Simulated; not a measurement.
PbI₂ in the fluorite structure

Computed with an electronic-structure code (plane waves, PAW, 420 eV cutoff): PBE, scalar-relativistic, no spin polarisation, 8×8×8 k-mesh, Gaussian smearing of 0.05 eV. The datasets are the program's generated set soft_2.

```
Pb I
1.0
     0.00000    3.98260    3.98260
     3.98260    0.00000    3.98260
     3.98260    3.98260    0.00000
Pb I
1 2
Cartesian
  0.0000 0.0000 0.0000
  1.9913 1.9913 1.9913
  5.9739 5.9739 5.9739
```

The start was a prototype's sites filled with these elements. The Crystallography Open Database lists the compound in space groups P-3m1, R-3m, P63mc, so this is a trial structure.

The run above is the reference. The same cell was run again with other input settings; several of them aren't fit for production, so the rows show the settings' effect and aren't properties of the material.

```tsv
keys changed	outcome	ΔE (meV/atom)	P (GPa)	gap on the mesh (eV)	cell moment (μB)	largest force component (eV/Å)	SCF iterations	rough core-seconds	new warnings
none (reference)	converged	0.0	0.0	1.68	–	0.000	–	–	–
basis.ecutwfc: 420 → "700 eV"; kpoints.mp_grid.grid: [8, 8, 8] → [5, 5, 5]	converged	-0.8	0.0	1.75	–	0.000	6	8	–
accuracy: "high"	converged	0.0	0.0	1.68	–	0.000	10	14	–
accuracy: "low"; scf.algorithm: "density_mixing"	converged	0.0	0.0	1.68	–	0.000	6	11	–
```

These changes also left energy (to 0.1 meV/atom), pressure, gap, moment and forces as in the reference: scf.eigensolver.kind: "davidson"; basis.precision: "f64".

ΔE is the energy with the smearing extrapolated to zero. It is left out where the change alters the Hamiltonian or the spin treatment. The varied runs start from atomic densities (corrected by the program's trained start where that serves), with the default search for lower states unless a row changes it.

Problem. What happens with these changes: basis.ecutwfc: 420 → "18.4 Ry"?

Solution. outcome converged, ΔE (meV/atom) 828.4, P (GPa) -0.2, gap on the mesh (eV) 1.69, largest force component (eV/Å) 0.000, SCF iterations 7, rough core-seconds 5, new warnings cutoff below recommended.

Problem. What happens with these changes: scf.occupations.width: 0.05 → 0.15; scf.eigensolver.kind: "davidson"; basis.ecutwfc: 420 → "500 eV"?

Solution. outcome converged, ΔE (meV/atom) -0.8, P (GPa) 0.0, gap on the mesh (eV) 1.68, largest force component (eV/Å) 0.000, SCF iterations 6, rough core-seconds 13.

2 further runs (cut off, refused for memory, with changed atoms or starts, or in doubt) are left out.

Of the reference: Kohn–Sham gaps of semilocal functionals lie under measured ones, often by a third or more. Scalar-relativistic only: spin–orbit splittings of the heavy atoms' levels are missing.

Hardware used for the timed runs behind this: 2 threads of Arm Neoverse N1. The hosts were shared, and the program was a development build.
